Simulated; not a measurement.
# Se on Ti(0001): change of the work function, part 3 of 4

How does Se on the fcc site change the work function of Ti(0001) as the layer fills?

Plane-wave DFT, PBE, built-in PAW.

So far, work function, upper face (eV): step 2 (the clean slab) 4.37; step 3 (37 atoms, coverage 0.111 ML, cell 3x3) 4.51.

**4. Adsorbate added, k-mesh 6×6×1, coverage 0.25 ML**

System of this step: Se/Ti(0001). The cell holds 17 atoms: 16 Ti and 1 Se. Its edges and angles: a = 5.900 Å, b = 5.900 Å, c = 27.249 Å, α = 90.0°, β = 90.0°, γ = 60.0°. Vacuum lies along c.

Another coverage, to see how the dipoles act on each other as their distance changes.

Contents of input.yaml:

```yaml
crystal:
  lattice:
    - [5.9, 0.0, 0.0]
    - [2.95, 5.1095498824, 0.0]
    - [0.0, 0.0, 27.2486425666]
  atoms:
    - { symbol: Ti, position: [0.3333333333, 0.3333333333, 0.3302916825] }
    - { symbol: Ti, position: [0.0, 0.0, 0.4162519278] }
    - { symbol: Ti, position: [0.3333333333, 0.3333333333, 0.5047078503] }
    - { symbol: Ti, position: [0.0, 0.0, 0.5842962136] }
    - { symbol: Ti, position: [0.3333333333, 0.8333333333, 0.3302916825] }
    - { symbol: Ti, position: [0.0, 0.5, 0.4162519278] }
    - { symbol: Ti, position: [0.3333333333, 0.8333333333, 0.5047078503] }
    - { symbol: Ti, position: [0.0, 0.5, 0.5842962136] }
    - { symbol: Ti, position: [0.8333333333, 0.3333333333, 0.3302916825] }
    - { symbol: Ti, position: [0.5, 0.0, 0.4162519278] }
    - { symbol: Ti, position: [0.8333333333, 0.3333333333, 0.5047078503] }
    - { symbol: Ti, position: [0.5, 0.0, 0.5842962136] }
    - { symbol: Ti, position: [0.8333333333, 0.8333333333, 0.3302916825] }
    - { symbol: Ti, position: [0.5, 0.5, 0.4162519278] }
    - { symbol: Ti, position: [0.8333333333, 0.8333333333, 0.5047078503] }
    - { symbol: Ti, position: [0.5, 0.5, 0.5842962136] }
    - { symbol: Se, position: [0.1666666667, 0.1666666667, 0.6697083175] }
kpoints:
  mp_grid: { grid: [6, 6, 1] }
hamiltonian:
  xc: pbe
scf:
  occupations: { method: fermi_dirac, width: 0.1 }
  convergence: { dr2_threshold: 1.0e-08 }
efield:
  axis: 3
  dipole_correction: true
  ramp_position: 0.97
  ramp_width: 0.06
relax:
  f_tol: 0.02
  max_steps: 60
  constraints: [{ sites: [0, 1, 4, 5, 8, 9, 12, 13] }]
output:
  dos: { projected: true, e_range: [-8, 4] }
  write_potential: true
  write_density: true
  volumetric_format: npy
  elf: true
```

Run with:

```
$ dft run input.yaml --threads 4 --pin off --max-ram 16384MiB --backend cpu --events-out ev --progress --plain --runs-dir out
```

Numbers of over 12 decimals in the logs are rounded to 6 here.

What it wrote:

```text
[...]
Crystal: 17 atoms, lattice volume = 821.447 Å³
Basis set: ecut = 420 eV, 15979 PW (Γ), exchange–correlation on 80×80×384 points (8 copies of the dense FFT grid, shifted against one another)
Bands: 125, of which v1, the nominal top of the filled ones, is band 104 counted from 1 (103 counted from 0)
Symmetry: 6 space group operations
[...]
k-points: 7 of 36 (time reversal used)
[...]
SCF iter   1: F=—  HF=-45459.073546 eV  |F-HF|=—  |Δ(HF+E_count)|=         —  Δρ=5.72e-3  dr2=2.77e0  ethr=1.77e-3  p=-0.146 e·Å  D=-3.21e-2 V/Å  ΔV_dip=0.87 eV  dr2_dipole=9.30e-1  V_vac-E_F(+/−)=4.92/4.05 eV  ⟨swp⟩=10.0  Hψ=4127  notcnv=0
[...]
SCF iter  10: F=-45459.020895 eV  HF=-45459.020895 eV  |F-HF|=5.39e-9  |Δ(HF+E_count)|=   5.80e-8  Δρ=8.38e-7  dr2=8.67e-9  ethr=4.81e-12  p=-0.127 e·Å  D=-2.80e-2 V/Å  ΔV_dip=0.76 eV  dr2_dipole=5.60e-10  V_vac-E_F(+/−)=5.18/4.41 eV  ⟨swp⟩=11.7  Hψ=6426  notcnv=0
SCF 1 converged in 10 iterations: F = -45459.020895 eV  dr2 = 8.67e-9
[...]
relax step   1: F+E_penalty+E_count = -45459.02089475 eV  Δ(F+E_penalty+E_count) = +0.000e0 eV  max|allowed force component| = 2.849e0 eV/Å  Δτ_max = 0.0000 Å  (10 SCF iters, accepted)
[...]
SCF iter  10: F=-45459.604669 eV  HF=-45459.604669 eV  |F-HF|=3.20e-9  |Δ(HF+E_count)|=   2.97e-8  Δρ=4.38e-7  dr2=4.09e-9  ethr=1.00e-12  p=-0.083 e·Å  D=-1.82e-2 V/Å  ΔV_dip=0.50 eV  dr2_dipole=1.15e-9  V_vac-E_F(+/−)=4.91/4.41 eV  ⟨swp⟩=10.7  Hψ=6042  notcnv=0
SCF 2 converged in 10 iterations: F = -45459.604669 eV  dr2 = 4.09e-9
relax step   2: F+E_penalty+E_count = -45459.60466905 eV  Δ(F+E_penalty+E_count) = -5.838e-1 eV  max|allowed force component| = 1.666e0 eV/Å  Δτ_max = 0.1949 Å  (10 SCF iters, accepted)
[...]
SCF iter  10: F=-45459.789312 eV  HF=-45459.789312 eV  |F-HF|=2.11e-9  |Δ(HF+E_count)|=   1.97e-8  Δρ=4.07e-7  dr2=4.32e-9  ethr=1.48e-12  p=-0.047 e·Å  D=-1.03e-2 V/Å  ΔV_dip=0.28 eV  dr2_dipole=1.24e-9  V_vac-E_F(+/−)=4.69/4.41 eV  ⟨swp⟩=10.1  Hψ=5262  notcnv=0
SCF 3 converged in 10 iterations: F = -45459.789312 eV  dr2 = 4.32e-9
relax step   3: F+E_penalty+E_count = -45459.78931153 eV  Δ(F+E_penalty+E_count) = -1.846e-1 eV  max|allowed force component| = 2.547e-1 eV/Å  Δτ_max = 0.1949 Å  (10 SCF iters, accepted)
[...]
relax step   4: F+E_penalty+E_count = -45459.81167672 eV  Δ(F+E_penalty+E_count) = -2.237e-2 eV  max|allowed force component| = 1.153e-1 eV/Å  Δτ_max = 0.0901 Å  (10 SCF iters, accepted)
[...]
relax step   5: F+E_penalty+E_count = -45459.81501113 eV  Δ(F+E_penalty+E_count) = -3.334e-3 eV  max|allowed force component| = 2.509e-2 eV/Å  Δτ_max = 0.0272 Å  (8 SCF iters, accepted)
SCF iter   1: F=—  HF=-45459.814989 eV  |F-HF|=—  |Δ(HF+E_count)|=         —  Δρ=3.55e-4  dr2=3.96e-3  ethr=6.30e-5  p=-0.050 e·Å  D=-1.10e-2 V/Å  ΔV_dip=0.30 eV  dr2_dipole=2.81e-4  V_vac-E_F(+/−)=4.71/4.41 eV  ⟨swp⟩=2.1  Hψ=1243  notcnv=0
[...]
SCF iter   7: F=-45459.815264 eV  HF=-45459.815264 eV  |F-HF|=7.63e-9  |Δ(HF+E_count)|=   3.68e-8  Δρ=6.91e-7  dr2=6.34e-9  ethr=4.81e-12  p=-0.049 e·Å  D=-1.09e-2 V/Å  ΔV_dip=0.30 eV  dr2_dipole=1.13e-10  V_vac-E_F(+/−)=4.71/4.41 eV  ⟨swp⟩=8.9  Hψ=6910  notcnv=0
SCF 6 converged in 7 iterations: F = -45459.815264 eV  dr2 = 6.34e-9
relax step   6: F+E_penalty+E_count = -45459.81526388 eV  Δ(F+E_penalty+E_count) = -2.528e-4 eV  max|allowed force component| = 1.626e-3 eV/Å  Δτ_max = 0.0122 Å  (7 SCF iters, accepted)
[...]
SCF converged after 7 iterations
Free energy (F): -45459.815264 eV
[...]
Internal energy: -45458.843147 eV  (E = F + TS)
E sigma→0 (E₀):  -45459.329205 eV
Entropy (-TS):   -0.972117 eV (-57.183 meV/atom)
Fermi energy:    1.997194 eV
Dipole field:    D = -0.010846 V/Å  (p = -0.049238 e·Å, saw-weighted, corrected)
Work function:   Φ+ = 4.7087 eV   Φ− = 4.4132 eV
[...]
--- Forces (eV/Å), atoms counted from 1 ---
  atom   1  Ti    -0.00600849    -0.00346900     0.59757967
  atom   2  Ti     0.05900424     0.03406611    -0.61543202
  atom   3  Ti     0.00140806     0.00081294    -0.00102196
  atom   4  Ti    -0.00052776    -0.00030470     0.00058270
  atom   5  Ti    -0.00000000     0.00693801     0.59757967
  atom   6  Ti     0.00000000    -0.06813223    -0.61543202
  atom   7  Ti     0.00000000    -0.00162588    -0.00102196
  atom   8  Ti     0.00000000     0.00060941     0.00058270
  atom   9  Ti     0.00600849    -0.00346900     0.59757967
  atom  10  Ti    -0.05900424     0.03406611    -0.61543202
  atom  11  Ti    -0.00140806     0.00081294    -0.00102196
  atom  12  Ti     0.00052776    -0.00030470     0.00058270
  atom  13  Ti     0.00000000     0.00000000     0.57210241
  atom  14  Ti    -0.00000000    -0.00000000    -0.51917184
  atom  15  Ti     0.00000000     0.00000000    -0.00080517
  atom  16  Ti     0.00000000     0.00000000     0.00129230
  atom  17  Se     0.00000000    -0.00000000     0.00143684
  max |Σ_I F_I| component: 2.03e-5 eV/Å
--- Band table (eV; the first three rows and the last of 7) ---
  k-point 0: bands = [... 100 lower, 2.1151, 2.1209, 2.2509, 2.4220, 2.4220, 2.4311, 2.6046, 2.6758, ... 17 higher]
  k-point 1: bands = [... 100 lower, 2.1018, 2.1217, 2.1820, 2.2914, 2.2976, 2.3450, 2.4062, 2.5511, ... 17 higher]
  k-point 2: bands = [... 100 lower, 1.9331, 1.9528, 1.9893, 2.0172, 2.0766, 2.0971, 2.1699, 2.2561, ... 17 higher]
  k-point 6: bands = [... 100 lower, 1.5130, 1.5379, 1.6593, 1.6924, 1.6950, 1.7858, 1.8940, 1.9551, ... 17 higher]
--- Relaxed structure (6 steps of the walk, 6 accepted, 0 SCFs on fresh bases) ---
  F+E_penalty+E_count = -45459.81526388 eV   max|allowed force component| = 1.626e-3 eV/Å
  atoms:
    - { symbol: Ti, position: [0.333333, 0.333333, 0.3302916825] }
    - { symbol: Ti, position: [2.6667121670171395e-17, 2.6667121670171398e-17, 0.4162519278] }
    - { symbol: Ti, position: [0.334369, 0.334369, 0.504997] }
    - { symbol: Ti, position: [-0.00606554, -0.00606554, 0.584518] }
    - { symbol: Ti, position: [0.333333, 0.833333, 0.3302916825] }
    - { symbol: Ti, position: [8.326672684688674e-17, 0.500000, 0.4162519278] }
    - { symbol: Ti, position: [0.334369, 0.831262, 0.504997] }
    - { symbol: Ti, position: [-0.00606554, 0.512131, 0.584518] }
    - { symbol: Ti, position: [0.833333, 0.333333, 0.3302916825] }
    - { symbol: Ti, position: [0.5, 2.6667121670171398e-17, 0.4162519278] }
    - { symbol: Ti, position: [0.831262, 0.334369, 0.504997] }
    - { symbol: Ti, position: [0.512131, -0.00606554, 0.584518] }
    - { symbol: Ti, position: [0.833333, 0.833333, 0.3302916825] }
    - { symbol: Ti, position: [0.500000, 0.500000, 0.4162519278] }
    - { symbol: Ti, position: [0.833333, 0.833333, 0.501783] }
    - { symbol: Ti, position: [0.500000, 0.500000, 0.586318] }
    - { symbol: Se, position: [0.166667, 0.166667, 0.652584] }
```

The job ended after 2.4 min (4 threads of Arm Neoverse V1, shared host; peak memory 2.5 GiB; 9.6 min of CPU time).

Step by step:

```tsv
step	energy less that of the first step (eV)	largest force component (eV/Å)
1	0.0000	2.8489
2	-0.5838	1.6661
3	-0.7684	0.2547
4	-0.7908	0.1153
5	-0.7941	0.0251
6	-0.7944	0.0016
```

The run keeps the 6 symmetry operations that it works with, so distortions that break them were not tested.

The atoms that moved most (Å):

```tsv
atom	dx	dy	dz	length
Se17	0.000	0.000	-0.467	0.467
Ti15	0.000	0.000	-0.080	0.080
Ti12	0.054	-0.031	0.006	0.062
Ti4	-0.054	-0.031	0.006	0.062
Ti8	0.000	0.062	0.006	0.062
Ti16	0.000	0.000	0.055	0.055
Ti7	0.000	-0.011	0.008	0.013
Ti11	-0.009	0.005	0.008	0.013
```

Final coordinates:

```
Ti Se
1.0
     5.90000    0.00000    0.00000
     2.95000    5.10955    0.00000
     0.00000    0.00000   27.24864
Ti Se
16 1
Direct
  0.33333 0.33333 0.33029
  0.00000 0.00000 0.41625
  0.33437 0.33437 0.50500
  0.99393 0.99393 0.58452
  0.33333 0.83333 0.33029
  0.00000 0.50000 0.41625
  0.33437 0.83126 0.50500
  0.99393 0.51213 0.58452
  0.83333 0.33333 0.33029
  0.50000 0.00000 0.41625
  0.83126 0.33437 0.50500
  0.51213 0.99393 0.58452
  0.83333 0.83333 0.33029
  0.50000 0.50000 0.41625
  0.83333 0.83333 0.50178
  0.50000 0.50000 0.58632
  0.16667 0.16667 0.65258
```

Numbers from this step:

```yaml
energy_at_zero_smearing: -45459.3292 eV
work_function_upper_face: 4.709 eV
work_function_lower_face: 4.413 eV
dipole_along_the_normal: -0.04924 e·Å
step_between_the_vacuum_levels: 0.2955 eV
```

The density of states has structure finer than the step of the table below, so its rows give means over 0.25 eV, whole bins alone (the curve runs from -8 to 0.81 eV). Peaks (eV: height): -1.230: 36.0, -0.630: 120, -0.570: 70.8, 0.120: 44.9, 0.240: 48.9, 0.420: 45.2, 0.720: 48.8.

Table of density of states by energy, zero at the Fermi level; means over each step:

```tsv
energy (eV)	density of states (states/eV a cell)
-6.00	0
-5.75	0.169
-5.50	1.13
-5.25	1.21
-5.00	1.21
-4.75	1.97
-4.50	3.46
-4.25	2.90
-4.00	2.65
-3.75	5.00
-3.50	6.46
-3.25	11.5
-3.00	6.46
-2.75	10.1
-2.50	7.56
-2.25	15.7
-2.00	14.9
-1.75	23.6
-1.50	20.1
-1.25	20.1
-1.00	19.8
-0.75	36.1
-0.50	26.7
-0.25	22.3
0.00	33.4
0.25	34.2
0.50	32.5
```

Projected DOS per atom over height of the atomic layer and energy from the Fermi level. Layers: Ti4 Ti4 Ti4 Ti4 Se from below.

Ten even steps from '_' (0.00 states/eV) to '@' (4.32 states/eV), each cell a mean:
```
++==--==__
**----==__
==::::--__
--==----__
--::::::__
::::::::..
::----::::
..::::....
......__..
________++
______..@@
________::
__________
__________
__________
__________
__________
__________
__________
__________
__________
__________
```
Columns: height of the atomic layer (Å) from 9 to 17.8 (not evenly spaced); rows upwards: energy from the Fermi level (eV) from -7.96 to 0.745.

Valence density in the ca plane at fractional y = 0.000, with atoms of Ti within 0.2 Å of it. It is the smooth field of the valence electrons, not physical close to the nuclei.

Values in units of 1e0 e/Å³, 9 rows by 16 columns, each cell a mean:
```
0.2 0.3 4.7 1.2 0.2 0.2 1.9 4.8 0.2 0.0 0.0 0.0 0.0 0.0 0.0 0.0
0.4 0.2 0.4 0.2 0.3 0.3 0.3 0.4 0.1 0.0 0.0 0.0 0.0 0.0 0.0 0.0
0.5 0.2 0.2 0.2 0.3 0.3 0.2 0.3 0.1 0.0 0.0 0.0 0.0 0.0 0.0 0.0
0.2 0.3 3.4 0.9 0.2 0.2 1.4 3.5 0.1 0.0 0.0 0.0 0.0 0.0 0.0 0.0
0.2 0.4 7.3 1.9 0.2 0.2 2.6 6.4 0.3 0.1 0.0 0.0 0.0 0.0 0.0 0.0
0.3 0.2 1.6 0.5 0.2 0.3 0.5 1.2 0.4 0.3 0.0 0.0 0.0 0.0 0.0 0.0
0.5 0.2 0.2 0.2 0.3 0.4 0.2 0.2 0.5 0.5 0.1 0.0 0.0 0.0 0.0 0.0
0.3 0.2 0.9 0.3 0.2 0.3 0.4 0.7 0.4 0.3 0.0 0.0 0.0 0.0 0.0 0.0
0.2 0.4 6.6 1.7 0.2 0.2 2.3 5.6 0.3 0.1 0.0 0.0 0.0 0.0 0.0 0.0
```
Columns run along c (16.0 Å, from fractional 0.33 to 0.91 of the cell), rows up along a (5.9 Å). Atoms in or near the plane, at fractional coordinates: Ti at (0.42, 0.00), Ti at (0.58, 0.99), Ti at (0.42, 0.50), Ti at (0.58, 0.51).

ELF in the ca plane at fractional y = 0.000, with atoms of Ti within 0.2 Å of it. It is the smooth field of the valence electrons, not physical close to the nuclei.

Ten even steps from '0' (0.00) to '9' (0.81), each cell a mean:
```
66752564742577884373472012110000000000000000
22442256422432343146641000000000000000000000
22133222223212123312222211000000000000000000
32125532354113213542345431000000000000000000
32124322244112213422223321000000000000000000
12232134213311233124421110000000000000000000
44652476632555563266661011100000000000000000
78852641652688984371272123321100000000000000
66752564742677884265662377764210000000000000
22442256422432344236523799986420000000000000
22133222124211113321126999998531000000000000
32125532355213212442258999998631000000000000
32124322244212212432147999998631000000000000
12232134213321233223225899997521000000000000
44652476632555564257752588875310000000000000
78852641652688984372372245542100000000000000
```
Columns run along c (16.0 Å, from fractional 0.33 to 0.91 of the cell), rows up along a (5.9 Å). Atoms in or near the plane, at fractional coordinates: Ti at (0.42, 0.00), Ti at (0.58, 0.99), Ti at (0.42, 0.50), Ti at (0.58, 0.51).

Electrostatic potential energy in the ca plane at fractional y = 0.000, with atoms of Ti within 0.2 Å of it. With pseudopotentials it is smooth inside the atoms' cores, unlike the true potential.

Values in eV, 9 rows by 16 columns, each cell a mean:
```
  1  -3 -30 -13   2   2 -17 -30  -1   6   7   7   7   7   7   7
 -8   1  -5   0  -5  -5  -2  -6   3   6   7   7   7   7   7   7
-10   1  -1   1  -6  -6   0  -2   4   6   7   7   7   7   7   7
  0  -2 -27 -10   1   1 -15 -27   0   6   7   7   7   7   7   7
  3  -5 -34 -17   3   3 -20 -33  -3   5   6   7   7   7   7   7
 -2   0 -19  -6   0  -1  -7 -15  -1   1   6   7   7   7   7   7
-12   2   1   2  -6  -8   2   1  -6  -8   6   7   7   7   7   7
 -5   0 -13  -3  -1  -3  -4 -10  -2  -1   6   7   7   7   7   7
  3  -4 -34 -16   3   3 -19 -31  -2   5   6   7   7   7   7   7
```
Columns run along c (16.0 Å, from fractional 0.33 to 0.91 of the cell; values clipped at the 3rd and 97th percentile), rows up along a (5.9 Å). Atoms in or near the plane, at fractional coordinates: Ti at (0.42, 0.00), Ti at (0.58, 0.99), Ti at (0.42, 0.50), Ti at (0.58, 0.51).

The relaxation took 6 steps and lowered the energy by 0.79 eV; the largest force on the free atoms ends at 0.0016 eV/Å.

By hand: a sheet of dipoles makes a step −p/(ε₀A) in the electron's potential. With e/ε₀ = 180.95 V·Å, p = -0.04924 e·Å and A = 30.15 Å², that is −180.95 × (-0.04924) / 30.15 = +0.296 eV, and the two vacuum levels of the run differ by +0.296 eV.

The covered face has 4.71 eV, +0.34 eV against the clean one; the bare back face has moved by -0.01 eV, a measure of how thin the slab is.

**5. The covered slab, k-mesh 6×6×1, coverage 0.5 ML**

System of this step: Se/Ti(0001). The cell holds 18 atoms: 16 Ti and 2 Se. Cell: a = 5.900 Å, b = 5.900 Å, c = 27.249 Å, α = 90.0°, β = 90.0°, γ = 60.0°. Vacuum lies along c.

Another coverage, to see how the dipoles act on each other as their distance changes.

input.yaml, as its differences from that of step 4:

```diff
@@ -23,2 +23,3 @@
     - { symbol: Se, position: [0.1666666667, 0.1666666667, 0.6697083175] }
+    - { symbol: Se, position: [0.6666666667, 0.1666666667, 0.6697083175] }
 kpoints:
```

What it wrote:

```text
[...]
Crystal: 18 atoms, lattice volume = 821.447 Å³
Basis set: ecut = 420 eV, 15979 PW (Γ), exchange–correlation on 80×80×384 points (8 copies of the dense FFT grid, shifted against one another)
Bands: 135, of which v1, the nominal top of the filled ones, is band 112 counted from 1 (111 counted from 0)
Symmetry: 4 space group operations
[...]
- { symbol: Ti, position: [0.83333333335, 0.833333, 0.3302916825] }
    - { symbol: Ti, position: [0.500000, 0.5, 0.4162519278] }
    - { symbol: Ti, position: [0.833092, 0.833817, 0.503127] }
    - { symbol: Ti, position: [0.492683, 0.514633, 0.585477] }
    - { symbol: Se, position: [0.158428, 0.183145, 0.655934] }
    - { symbol: Se, position: [0.658428, 0.183145, 0.655934] }
[key lines of the parts left out:]
SCF converged after 8 iterations
Free energy (F): -50930.830031 eV
Fermi energy:    2.306232 eV
Dipole field:    D = -0.016466 V/Å  (p = -0.074751 e·Å, saw-weighted, corrected)
Work function:   Φ+ = 4.8598 eV   Φ− = 4.4111 eV
```

Run time: 4.2 min. Hardware: 4 threads; peak memory 3.1 GiB.

(Continued in part 4 of 4.)

[Logs are printed without paths, hosts, clocks, repeated set-up lines and the standing remarks that a program may print on its own settings, such as how far it seeks lower states.]

[Hosts, paths, dates, database ids (printed as entryN), source tags and the programs' standing remarks are cut or masked in the printed files.]

[Maps of the electrostatic potential energy from the program leave out the sawtooth potential of an applied field or a dipole correction, so their vacuum need not be flat; planar profiles and work functions include it.]

[The density of states shown here was stored with 400 of the rows of the run's finer table, so its peaks can read low, often by over a quarter, or be missed, and its means over a window can be off by a tenth or more.]
